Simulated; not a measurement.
**TiP: convergence with n extra bands**

TiP:

```
Ti P
1.0
     2.15385   -1.92905    0.00000
     2.15385    1.92905    0.00000
    -1.97811    0.00000    4.25611
Ti P
1 1
Direct
  0.00256 0.01336 0.00188
  0.98461 0.99201 0.48322
```

The cell was built by a generator and needn't be a form met in nature.

The cell isn't the ideal one: atoms moved at random, drawn with an rms of 0.05 Å.

- Program: an electronic-structure code
- Task: convergence study
- Functional: PBEsol
- Potentials or basis: PseudoDojo standard (PBEsol files)
- Cutoff: 1143 eV
- Density cutoff: 4572 eV
- k mesh: 7 × 7 × 5
- Occupations: fermi-dirac, width 0.05 eV
- Spin: no spin polarisation
- Hubbard terms: Ti d U = 6 eV

These are the settings of the first run; the series varies n extra bands, with any setting tied to it.

Hardware: 2 threads of Arm Neoverse V1, on a shared host.

```csv
n extra bands,"energy less the tightest run, at zero smearing (meV/atom)",SCF cycles,CPU time (s),peak memory (GiB)
1,0.00,13,48,0.56
2,0.00,13,45,0.57
4,0.00,13,47,0.56
8,0.00,13,50,0.58
16,0.00,13,67,0.62
32,0.00,13,92,0.74
```

Against the tightest run, the energy stays within 1 meV/atom from 1 on. The tightest run that finished is the yardstick and may itself not be fully converged.

Caveat, for the tightest run too: U without spin polarisation on a metal has little footing; the U is typed as a test and isn't derived for this compound.
